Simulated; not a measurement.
An input:

```yaml
crystal:
  lattice:
    - [2.2938608889, 0.0, 0.0]
    - [0.0, 2.2938608889, 0.0]
    - [0.0, 0.0, 2.2938608889]
  atoms:
    - { symbol: Co, position: [0.0, 0.0, 0.0], spin: 1.933 }
hamiltonian:
  xc: revpbe
  pseudopotentials:
    kind: paw
    paw:
      Co: "pseudopotentials/Co.paw"
basis:
  ecutwfc: 420
  fft_grid_basis: typed
kpoints:
  mp_grid: { grid: [15, 15, 15], shift: [0, 0, 0] }
magnetization:
  spin_polarized: true
scf:
  occupations: { method: fermi_dirac, width: 0.05 }
  lower_state_search: "off"
output:
  stress: true
  write_density: true
  write_potential: true
  elf: true
  volumetric_format: npy
```

Terminal output

```
Engine: dft, aarch64-unknown-linux-gnu
Pseudopotentials: kind: paw
Pseudopotential: Co, paw, valence charge 17, recommended cutoff 420 eV (normal) 
Functional definition: revPBE
  parameter kappa = 1.245
  parameter beta = 0.06672455060314922
  exchange = pbe_x(kappa = kappa, mu = beta*pi^2/3)
  correlation = pbe_c(beta = beta)
Crystal: 1 atoms, lattice volume = 12.070 Å³
Basis set: ecut = 420 eV, 251 PW (Γ)
Bands: 14, of which v1, the nominal top of the filled ones, is band 9 counted from 1 (8 counted from 0)
Symmetry: 48 space group operations
Space group: Pm-3m (ITA 221), of the structure as read, at distance tolerance 2.3e-5 Å
Magnetic group: BNS 221.92 (UNI 1594), of the structure as read, at distance tolerance 2.3e-5 Å
k-points: 120 of 3375
Non-local potential: Co, projectors of the file, l = 0: 3, l = 1: 2, l = 2: 3, l = 3: 1
PAW form: soft (Blöchl's): semilocal exchange-correlation on the pseudo side does not see the compensation charge
PAW frozen core: Co, regenerated for the run's functional, and the local potential with it (the file was generated under x = pbe(κ = 0.804, μ = 0.2195149727645171), c = pbe(β = 0.06672455060314922))
PAW one-centre angular grid: Co, 590 points (default); XC on 64 Gauss nodes
Initial density: superposition of atomic densities (chi_scale 0.1, normalization cell)
Starting moments: Σ|m| = 1.933 μB on 1 of 1 site
Initial wavefunctions: pseudopotential atomic-orbital guess
Functional: x = revpbe(κ = 1.245, μ = 0.2195149727645171), c = pbe(β = 0.06672455060314922)
iter 1 solved again at ethr=4.15e-4 eV; its pass at ethr=3.10e-3 eV (dr2=7.05e-2 eV) is discarded
SCF iter   1: F=—  HF=-5128.734389 eV  |F-HF|=—  |Δ(HF+E_count)|=         —  Δρ=3.22e-2 (↑3.22e-2 ↓2.77e-2)  dr2=7.05e-2  dr2_m=7.71e-2  M=1.762 μB ∫|m|=1.770 μB  β_m=0.30  ethr=4.15e-4  ⟨swp⟩=1.0  Hψ=22109  notcnv=0
SCF iter   2: F=—  HF=-5128.774758 eV  |F-HF|=—  |Δ(HF+E_count)|=   4.04e-2  Δρ=2.51e-2 (↑1.80e-2 ↓2.51e-2)  dr2=1.68e-2  dr2_m=4.52e-2  M=1.761 μB ∫|m|=1.779 μB  β_m=1.00  ethr=4.15e-4  ⟨swp⟩=2.5  Hψ=5537  notcnv=0
SCF iter   3: F=—  HF=-5128.806174 eV  |F-HF|=—  |Δ(HF+E_count)|=   3.14e-2  Δρ=8.76e-3 (↑6.36e-3 ↓8.76e-3)  dr2=6.97e-3  dr2_m=2.62e-3  M=1.747 μB ∫|m|=1.799 μB  β_m=1.00  ethr=9.91e-5  ⟨swp⟩=2.2  Hψ=6429  notcnv=0
SCF iter   4: F=—  HF=-5128.819698 eV  |F-HF|=—  |Δ(HF+E_count)|=   1.35e-2  Δρ=3.97e-3 (↑3.97e-3 ↓8.12e-4)  dr2=9.50e-4  dr2_m=4.42e-4  M=1.748 μB ∫|m|=1.812 μB  β_m=1.00  ethr=4.10e-5  ⟨swp⟩=2.0  Hψ=6995  notcnv=0  defer=13
SCF iter   5: F=—  HF=-5128.830261 eV  |F-HF|=—  |Δ(HF+E_count)|=   1.06e-2  Δρ=1.75e-3 (↑1.75e-3 ↓1.02e-3)  dr2=5.59e-5  dr2_m=1.88e-4  M=1.753 μB ∫|m|=1.821 μB  β_m=1.00  ethr=5.59e-6  ⟨swp⟩=1.9  Hψ=4128  notcnv=0  defer=13
SCF iter   6: F=—  HF=-5128.836561 eV  |F-HF|=—  |Δ(HF+E_count)|=   6.30e-3  Δρ=1.02e-3 (↑1.02e-3 ↓9.26e-4)  dr2=1.75e-5  dr2_m=7.69e-5  M=1.757 μB ∫|m|=1.827 μB  β_m=0.30  ethr=3.29e-7  ⟨swp⟩=2.0  Hψ=5511  notcnv=0  defer=13
Mixer restart at iter 6: flushing history
spin-set hold released at iteration 6 (site moments contracting): the magnetisation degrees of freedom join the quasi-Newton model from the next iteration; the mixer history was flushed
SCF iter   7: F=—  HF=-5128.840674 eV  |F-HF|=—  |Δ(HF+E_count)|=   4.11e-3  Δρ=1.32e-3 (↑1.12e-3 ↓1.32e-3)  dr2=1.77e-5  dr2_m=1.41e-4  M=1.760 μB ∫|m|=1.831 μB  β_m=0.65  ethr=1.03e-7  ⟨swp⟩=2.0  Hψ=5520  notcnv=0  defer=13
SCF iter   8: F=—  HF=-5128.845362 eV  |F-HF|=—  |Δ(HF+E_count)|=   4.69e-3  Δρ=1.28e-3 (↑1.28e-3 ↓1.22e-3)  dr2=6.29e-6  dr2_m=1.65e-4  M=1.772 μB ∫|m|=1.846 μB  β_m=0.82  ethr=1.03e-7  ⟨swp⟩=3.0  Hψ=6584  notcnv=0  defer=13
SCF iter   9: F=—  HF=-5128.845467 eV  |F-HF|=—  |Δ(HF+E_count)|=   1.05e-4  Δρ=1.36e-3 (↑7.39e-4 ↓1.36e-3)  dr2=2.88e-4  dr2_m=1.19e-5  M=1.776 μB ∫|m|=1.851 μB  β_m=0.65  ethr=3.70e-8  ⟨swp⟩=2.4  Hψ=5857  notcnv=0  defer=13
SCF iter  10: F=—  HF=-5128.845417 eV  |F-HF|=—  |Δ(HF+E_count)|=   4.97e-5  Δρ=7.43e-4 (↑7.43e-4 ↓3.63e-4)  dr2=8.02e-5  dr2_m=4.92e-6  M=1.776 μB ∫|m|=1.852 μB  β_m=0.60  ethr=3.70e-8  ⟨swp⟩=2.7  Hψ=5919  notcnv=0  defer=13
SCF iter  11: F=—  HF=-5128.845408 eV  |F-HF|=—  |Δ(HF+E_count)|=   9.46e-6  Δρ=3.30e-4 (↑3.30e-4 ↓1.66e-4)  dr2=1.57e-5  dr2_m=1.06e-6  M=1.777 μB ∫|m|=1.852 μB  β_m=0.80  ethr=3.70e-8  ⟨swp⟩=2.0  Hψ=4865  notcnv=0  defer=13
SCF iter  12: F=—  HF=-5128.845406 eV  |F-HF|=—  |Δ(HF+E_count)|=   2.15e-6  Δρ=3.98e-5 (↑3.98e-5 ↓1.67e-5)  dr2=1.69e-7  dr2_m=3.62e-8  M=1.777 μB ∫|m|=1.853 μB  β_m=0.90  ethr=3.70e-8  ⟨swp⟩=2.7  Hψ=5012  notcnv=0  defer=13
SCF iter  13: F=-5128.845406 eV  HF=-5128.845406 eV  |F-HF|=4.24e-10  |Δ(HF+E_count)|=   1.19e-8  Δρ=4.32e-6 (↑4.32e-6 ↓1.72e-6)  dr2=1.04e-9  dr2_m=7.97e-10  M=1.777 μB ∫|m|=1.853 μB  ethr=5.88e-10  ⟨swp⟩=8.2  Hψ=18365  notcnv=0
SCF 1 converged in 13 iterations: F = -5128.845406 eV  dr2 = 1.04e-9
SCF converged after 13 iterations
Magnetization: 1.7769 μB (9.3885 up, 7.6115 down)
Absolute magnetization: 1.8528 μB (∫|ρ↑−ρ↓|, with the PAW one-centre terms)
Spin contamination: 0.0207 ħ² per cell (⟨S²⟩ above its minimum at these occupations)
Per-site moments (μB) at R_I (Å): [(1.790885070989955, 0.9462176166712499)]
Free energy (F): -5128.845406 eV
Harris-Foulkes:  -5128.845406 eV  (|F-HF|=4.24e-10)
Internal energy: -5128.832576 eV  (E = F + TS)
E sigma→0 (E₀):  -5128.838991 eV
Entropy (-TS):   -0.012830 eV (-12.830 meV/atom)
Fermi energy:    16.794955 eV
--- Per-component energies (eV) ---
  E_band       = -279.924802
  E_kinetic    = 454.225343
  E_local      = -3079.537953  (includes V_loc(G=0)·N_el)
  E_nonlocal   = 457.353893
  E_hartree    = 1293.026993
  E_xc         = -158.474476
  E_vxc        = -204.221515  (∫ρ·V_xc dr)
  E_paw        = -1521.696367  (= ΣΔE_a)
  E_vpaw       = -493.796324  (= ΣTr[D̂ρ^β])
  E_aug_tail   = 0.000100  (compensation charges beyond the density's cutoff)
  E_ewald      = -2573.697156
  E_core_change = -0.032954  (= ΣΔE_core)
  E_smearing   = -0.012830  (= −TS)
  E_closure    = 0.000000  (closes the sum)
  Σ components = -5128.845406   (vs F -5128.845406, Δ=0.00e0)
--- Stress (GPa, compression-positive) ---
       12.635356       0.000000       0.000000
        0.000000      12.635356       0.000000
        0.000000       0.000000      12.635356
  P = ⅓ Tr σ = 12.6354 GPa (126.354 kbar)
--- Band table (eV; the first three rows and the last of 240) ---
  k-point 0 ↑: bands = ["-79.6355", "-42.6379", "-42.6379", "-42.6379", "8.1565", "12.2470", "12.2470", "15.7435", "15.7435", "15.7435", "36.2005", "36.2005", "36.2005", "40.1430"]
  k-point 1 ↑: bands = ["-79.6333", "-42.6548", "-42.6364", "-42.6364", "8.2940", "12.2677", "12.3180", "15.6859", "15.6859", "15.7481", "34.5304", "36.3858", "36.3858", "40.1534"]
  k-point 2 ↑: bands = ["-79.6269", "-42.7025", "-42.6324", "-42.6324", "8.6964", "12.3265", "12.5261", "15.5259", "15.5259", "15.7612", "31.7693", "36.9303", "36.9303", "40.1847"]
  k-point 119 ↓: bands = ["-77.3317", "-40.8323", "-40.8318", "-40.8318", "14.0621", "14.1255", "14.1255", "18.5918", "18.5918", "28.3495", "29.2011", "29.2011", "29.6568", "34.6032"]
```

Cost: the revPBE equation of state behind this took 2.6 s on 2 threads of Arm Neoverse V1. The host was shared, and the program was a development build.
